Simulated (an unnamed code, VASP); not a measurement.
# Fe: VASP beside the unnamed code

The input INCAR:

```
ALGO = Normal
EDIFF = 1E-6
ENCUT = 520
GGA = PS
ISIF = 2
ISMEAR = -1
LASPH = T
LCHARG = T
LELF = T
LREAL = F
LVHAR = T
LWAVE = F
NBANDS = 10
NELM = 60
PREC = Accurate
SIGMA = 0.1
```

KPOINTS

```
k-points
0
Gamma
  16 16 16
```

The input POSCAR:

```
Fe
1.0
    2.1753650113      0.0000000000      0.0000000000
    0.0000000000      2.1753650113      0.0000000000
    0.0000000000      0.0000000000      2.1753650113
Fe
1
Direct
    0.0000000000      0.0000000000      0.0000000000
```

Input for the unnamed code:

```yaml
crystal:
  lattice:
    - [2.1753650113, 0.0, 0.0]
    - [0.0, 2.1753650113, 0.0]
    - [0.0, 0.0, 2.1753650113]
  atoms:
    - { symbol: Fe, position: [0.0, 0.0, 0.0] }
hamiltonian:
  xc: pbesol
  pseudopotentials:
    kind: paw
    paw:
      Fe: "pseudopotentials/Fe.paw"
basis:
  ecutwfc: 420
  fft_grid_basis: typed
kpoints:
  mp_grid: { grid: [16, 16, 16], shift: [0, 0, 0] }
magnetization:
  spin_polarized: false
scf:
  occupations: { method: fermi_dirac, width: 0.1 }
  lower_state_search: "off"
output:
  stress: true
```

Alike in both runs: task single point; functional PBEsol; k mesh 16 × 16 × 16; occupations fermi-dirac, width 0.1 eV; no spin polarisation.

```csv
,VASP,unnamed code
version,VASP 6.6.1,unnamed code
potentials or method,"VASP PAW PBE potentials, release 64 (Fe)","plane waves (420 eV) with PAW, scalar-relativistic"
plane-wave cutoff (eV),520,420
valence electrons in the cell,8,16
```

|  | VASP | unnamed code | unnamed code less VASP |
| --- | --- | --- | --- |
| pressure (GPa) | 22.2 | 23.2 | +1.03 |

The two sets of potentials don't hold the same shells in valence. The unnamed code warned: «pseudo_functional_mismatch».

Caveats: so large a pressure means that the cell lies far from this level's equilibrium, or that cutoff or potentials fall short (VASP); the potentials were made for another functional, which shifts forces and pressure (VASP); the run has no spin polarisation. Spin polarisation is off, so any magnetic state and its effect on volume and gap are missing.

Time and hardware:

- unnamed code: 1.4 s of wall time on 2 threads of an Intel Xeon Platinum 8175M (Skylake/Cascade Lake).

Each run was timed once on a shared host, so it is rough. A run may also have computed things that aren't shown. The unnamed code was a development build. These times show the scale of the cost.
